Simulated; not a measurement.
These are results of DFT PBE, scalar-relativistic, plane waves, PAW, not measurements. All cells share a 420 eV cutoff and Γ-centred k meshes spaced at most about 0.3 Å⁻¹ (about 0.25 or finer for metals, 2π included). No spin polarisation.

Each guess is relaxed in cell and atoms at zero pressure, on a coarse mesh first where it starts far from rest and then on a converged one. The steps can't lower the symmetry of the start, but it can rise. Energies are static (0 K, no zero-point motion).

Two unrelaxed guesses for MgBe3S:

A.

```cif
data_structure
_symmetry_space_group_name_H-M 'P4mm'
_symmetry_Int_Tables_number 99
_cell_length_a 3.7466
_cell_length_b 3.7466
_cell_length_c 5.2751
_cell_angle_alpha 90.000
_cell_angle_beta 90.000
_cell_angle_gamma 90.000
_cell_volume 74.05
loop_
_atom_site_label
_atom_site_type_symbol
_atom_site_symmetry_multiplicity
_atom_site_Wyckoff_symbol
_atom_site_fract_x
_atom_site_fract_y
_atom_site_fract_z
_atom_site_occupancy
Mg1 Mg 1 b 0.50000 0.50000 0.46468 1
Be1 Be 2 c 0.00000 0.50000 0.48001 1
Be2 Be 1 b 0.50000 0.50000 0.77750 1
S1 S 1 b 0.50000 0.50000 0.01734 1
```

B.

```cif
data_structure
_symmetry_space_group_name_H-M 'Pm-3m'
_symmetry_Int_Tables_number 221
_cell_length_a 4.1361
_cell_length_b 4.1361
_cell_length_c 4.1361
_cell_angle_alpha 90.000
_cell_angle_beta 90.000
_cell_angle_gamma 90.000
_cell_volume 70.76
loop_
_atom_site_label
_atom_site_type_symbol
_atom_site_symmetry_multiplicity
_atom_site_Wyckoff_symbol
_atom_site_fract_x
_atom_site_fract_y
_atom_site_fract_z
_atom_site_occupancy
Mg1 Mg 1 a 0.00000 0.00000 0.00000 1
Be1 Be 3 c 0.00000 0.50000 0.50000 1
S1 S 1 b 0.50000 0.50000 0.50000 1
```

Task: Where do they end, and which end is lower?

Result: A ends lower, by 95 meV/atom. A: P4mm at 14.8 Å³/atom → P4mm at 20.5 Å³/atom; B: Pm-3m at 14.2 Å³/atom → Pm-3m (antiperovskite type) at 14.6 Å³/atom. Counting Be or Mg atoms around S (for each partner element, those within 1.25 times its shortest distance or 1.15 times the sum of covalent radii, where it is the nearest in units of that sum or under 1.3), the end of A has S 2 and the end of B has S 6. End of A. Conventional cell: a = 3.970 Å, c = 6.488 Å. Mg has 1 Be at 2.26 Å, 1 S at 2.30 Å and 4 Be at 2.75 Å; Be on a site of symmetry 2mm is surrounded by 2 Be at 2.02 Å and 2 Mg at 2.75 Å; around S lie 1 Be at 1.92 Å and 1 Mg at 2.30 Å; 1 more site not described. End of B. Conventional cell: a = 4.178 Å. Mg has 12 Be at 2.95 Å; Be is surrounded by 2 S at 2.09 Å, 4 Mg at 2.95 Å and 8 Be at 2.95 Å; S is surrounded by 6 Be at 2.09 Å.

Ends held by symmetry can be saddle points. Neither end is the lowest form computed: that has space group P31m (No. 157) and lies 0.52 eV/atom below the better end. Even the lowest of the cells shown lies +0.56 eV/atom against the elements. Some types were kept out of the candidates beforehand, so the set may lack a known form.
